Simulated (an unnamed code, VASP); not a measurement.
# Cross-check of Si47C47O (O_C-V_Si (Si site 1) basal) between VASP and the unnamed code, part 3 of 3

One calculation is typed for both programs; each brings its own data sets. How far apart do they land? Of the first pair: The cell is taken from a series of runs on this material, whose earlier steps may have relaxed, scaled, displaced or heated it; both programs get it as it stands.

VASP 6.6.1 and the unnamed code.

So far. Step 3 (VASP: single point, PBE, pair 1): The run ends at a pressure of 1.58 GPa, with forces up to 1.4 eV/Å. Step 6 (VASP: single point, PBE, start cell, pair 2): The run ends at a pressure of -0.34 GPa, with forces up to 2.7 eV/Å.

## Step 9: VASP: single point, PBE, start cell, pair 3

Level of this step: PBE, spin-polarised from a ferromagnetic start; plane waves and PAW (Si, C, O) (VASP).

The same cell, functional, mesh and smearing now go to VASP, with its own data sets.

Contents of INCAR:

```
SYSTEM = Si47C47O
PREC = Accurate
ENCUT = 520
EDIFF = 1E-06
NELM = 200
ISMEAR = -1
SIGMA = 0.01
LREAL = Auto
ALGO = Normal
GGA = PE
NELECT = 383
NBANDS = 264
ISPIN = 2
MAGMOM = 0 0 0 0 0 0 -0 -0 -0 -0 0 0 0 0 -0 0 0 0 0 0 -0 0 -0 0 0 -0 0 0 0 0 0 0 -0 0 0 -0 -0 -0 0 -0 0 0 0 0 0 0 0 0 0.01 0.01 0 0 0 0.01 0 0.01 0 0 0.02 0 -0 0.01 0 -0 0 0 0 0.09 0 0 0 0 0.01 -0 0 0 -0 0.08 0 0 0 0 0 0.01 0 0 0.25 0 0 0 0 0.02 0.02 -0 0
LORBIT = 11
LWAVE = .FALSE.
LCHARG = .FALSE.
ISIF = 2
NUPDOWN = 1
LASPH = .TRUE.
GGA_COMPAT = .FALSE.
NCORE = 2
```

Contents of POSCAR:

```
Si47C47O
1.0
    9.2824133794      5.3592039794      0.0000000000
   -9.2824134800      5.3592038053      0.0000000000
    0.0000000000      0.0000000000     10.1291978199
Si C O
47 47 1
Direct
    0.0012662150      0.0051265256      0.4992065601
    0.1638418878      0.3346905563      0.4968359874
    0.3355390557      0.1698442139      0.4959165661
[... 1 atom line left out ...]
    0.1693199853      0.1639987381      0.2491373991
[... 3 atom lines left out ...]
    0.3367703144      0.3386031315      0.7504732492
[... 5 atom lines left out ...]
    0.3286660414      0.6653441019      0.5020683859
[... 2 atom lines left out ...]
    0.3313613793      0.4951630641      0.2520240048
[... 1 atom line left out ...]
    0.1707261584      0.5034237903      0.7470140414
[... 5 atom lines left out ...]
    0.6616227189      0.3297633298      0.5011791743
[... 1 atom line left out ...]
    0.5017176068      0.3325395096      0.2455643620
[... 2 atom lines left out ...]
    0.4967075802      0.1670803710      0.7466615950
[... 5 atom lines left out ...]
    0.6699756983      0.8357595147      0.5036569619
    0.8360983044      0.6641560517      0.4988608269
    0.4961182871      0.8301139615      0.2530473830
    0.6666186252      0.6712666548      0.2492537953
    0.8372662556      0.5051540209      0.2499052783
    0.5019702504      0.6648360775      0.7464067870
    0.6697503280      0.4979277658      0.7485788248
    0.8357988870      0.8309447524      0.7477643476
[... 4 atom lines left out ...]
    0.1718948542      0.3362309922      0.1861538331
    0.3383792774      0.1708220966      0.1873048620
[... 1 atom line left out ...]
    0.1620389774      0.3319424176      0.6896331895
    0.3377166113      0.1669863333      0.6893787765
[... 1 atom line left out ...]
    0.1679875060      0.1634079840      0.4355561100
    0.3333594064      0.0033976955      0.4413409709
[... 2 atom lines left out ...]
    0.3284596161      0.3327150791      0.9387897412
[... 2 atom lines left out ...]
    0.3369120387      0.6662670037      0.1844318803
[... 2 atom lines left out ...]
    0.3298182429      0.6616379763      0.6887206790
    0.0001788196      0.8290197258      0.4363219160
    0.1689549319      0.6669530002      0.4335686871
    0.3321473098      0.5005271143      0.4332773511
[... 4 atom lines left out ...]
    0.6694816511      0.3381922646      0.1852121988
[... 2 atom lines left out ...]
    0.6633446844      0.3301569770      0.6837640180
[... 1 atom line left out ...]
    0.4962682763      0.3340138095      0.4356180103
[... 1 atom line left out ...]
    0.8346881169      0.9990495085      0.4424004822
[... 3 atom lines left out ...]
    0.4980006430      0.5032437784      0.1882234935
    0.6715264204      0.8349428568      0.1892474640
    0.8333843243      0.6706002502      0.1846085972
    0.4962647527      0.4978170376      0.6837624384
    0.6619916920      0.8325545458      0.6891177489
    0.8365879407      0.6700856525      0.6838571152
    0.4993231703      0.8328595890      0.4330491988
    0.8286874291      0.4982372623      0.4403708052
    0.5009930195      0.6717479587      0.9379143511
    0.6639165652      0.4952738873      0.9356117995
[... 1 atom line left out ...]
    0.6645865227      0.6699085150      0.4374945656
```

Contents of KPOINTS:

```
Automatic mesh
0
Gamma
1 1 1
0 0 0
```

Potentials, in the order of the species: Si, C and O (PBE family, release 64).

Run with:

```console
$ mpirun -np 8 vasp_gam
```

Numbers of over 12 decimals in the logs are rounded to 6 here.

The program printed:

```text
[... set-up lines as in an earlier step ...]
 entering main loop
       N       E                     dE             d eps       ncg     rms          rms(c)
DAV:   1     0.229838121789E+04    0.22984E+04   -0.19900E+05  1056   0.139E+03
DAV:   2    -0.519884191330E+03   -0.28183E+04   -0.26246E+04  1376   0.280E+02
DAV:   3    -0.778491145414E+03   -0.25861E+03   -0.25530E+03  1296   0.812E+01
DAV:   4    -0.785171318811E+03   -0.66802E+01   -0.66499E+01  1288   0.146E+01
DAV:   5    -0.785352280450E+03   -0.18096E+00   -0.18072E+00  1288   0.240E+00BRMIX: very serious problems
 the old and the new charge density differ
 old charge density:   382.00000 new  383.00000
    0.599E+01
DAV:   6    -0.699439802444E+03    0.85912E+02   -0.27678E+02  1248   0.229E+01    0.267E+01
DAV:   7    -0.697508896250E+03    0.19309E+01   -0.26749E+01  1336   0.850E+00    0.120E+01
DAV:   8    -0.697280254285E+03    0.22864E+00   -0.28328E+00  1240   0.286E+00    0.566E+00
DAV:   9    -0.697364601151E+03   -0.84347E-01   -0.37838E+00  1392   0.261E+00    0.456E+00
[...]
DAV:  19    -0.697243227793E+03    0.63984E-06   -0.90529E-04  1328   0.284E-02    0.410E-02
DAV:  20    -0.697243233041E+03   -0.52484E-05   -0.29752E-05  1256   0.100E-02    0.225E-02
DAV:  21    -0.697243233993E+03   -0.95207E-06   -0.56664E-06  1200   0.424E-03
   1 F= -.69724323E+03 E0= -.69723703E+03  d E =-.124134E-01  mag=     1.0000
```

From OUTCAR (step 9):

```text
  FREE ENERGIE OF THE ION-ELECTRON SYSTEM (eV)
  ---------------------------------------------------
  free  energy   TOTEN  =      -697.2432339933 eV

  energy  without entropy=     -697.2308206379  energy(sigma->0) =     -697.23702732

 magnetization (x)
# of ion       s       p       d       tot
------------------------------------------
    1       -0.000  -0.000   0.000  -0.000
    2       -0.001  -0.003   0.000  -0.004
    3       -0.001  -0.001   0.000  -0.002
    4        0.000   0.000   0.000   0.001
    5       -0.000  -0.000   0.000  -0.000
    6        0.000   0.000   0.000   0.000
    7       -0.000  -0.000   0.000  -0.000
    8       -0.000  -0.000   0.000  -0.000
    9       -0.001  -0.001   0.000  -0.002
   10       -0.000   0.000   0.000  -0.000
   11        0.000   0.001   0.000   0.001
   12        0.000   0.001   0.000   0.001
   13        0.000   0.001   0.000   0.001
[...]
--------------------------------------------------
tot          0.059   0.460   0.000   0.518
```

The run ends at a pressure of 1.51 GPa, with forces up to 2.8 eV/Å.

## Step 10: Differences

Forces on 10 of the 95 atoms, those with the largest forces and the largest differences (eV/Å; atoms numbered as in POSCAR):

```
atom         unnamed x, y, z            VASP x, y, z
Si15   2.289, -0.077, -0.822   2.280, -0.068, -0.815
Si28    -0.853, 0.864, 2.544    -0.850, 0.860, 2.530
Si37  -0.845, -1.070, -0.224  -0.869, -1.062, -0.209
Si38   -0.289, -0.028, 0.388   -0.273, -0.023, 0.406
Si40   0.730, -1.310, -0.080   0.730, -1.310, -0.105
Si43  -2.243, -1.271, -1.027  -2.245, -1.266, -1.028
 C68   -1.894, -1.254, 0.648   -1.890, -1.252, 0.640
 C78   2.304, -0.312, -0.961   2.295, -0.310, -0.957
 C87     0.535, 1.472, 1.848     0.531, 1.470, 1.847
 O95    0.338, 2.471, -0.846    0.345, 2.474, -0.847
```

The forces differ by 5.2 meV/Å r.m.s., which is 0.6 % of the r.m.s. force of 0.868 eV/Å (both taken over all components). VASP's last cycles still show a density residual of 2e-03, so its state may not be settled. Moments aren't recorded for both runs of this pair, so they may hold unlike magnetic states. The cell carries a charge of -1 e against a uniform background, so its pressure also hangs on how the neutralising background is counted, and in a defect's cell a gap may be the spacing between its levels.

## Step 11: Outcome

```yaml
r_m_s_force_difference_single_point_pbe_pair_1: 1.3 % of the r.m.s. force
r_m_s_force_difference_single_point_pbe_start_cell_pair_2: 0.53 % of the r.m.s. force
r_m_s_force_difference_single_point_pbe_start_cell_pair_3: 0.60 % of the r.m.s. force
```

What this shows: The r.m.s. force difference is 1.3 % of the r.m.s. force (single point, PBE, pair 1), within the 3 % picked in this series as the mark of a large difference. 2 further pairs of this series are not shown here. Such differences can come from data sets, numerical settings and the points named under the comparisons, not from the functional's error against experiment.

[Lines on the potential files, build, host, timing and source positions are cut from VASP's logs without a mark.]

[Logs are printed without paths, hosts, clocks, repeated set-up lines and the standing remarks that a program may print on its own settings, such as how far it seeks lower states.]

[Hosts, paths, dates, database ids (printed as entryN), source tags and the programs' standing remarks are cut or masked in the printed files.]

[VASP runs that did not converge can be left out without a line of their own.]
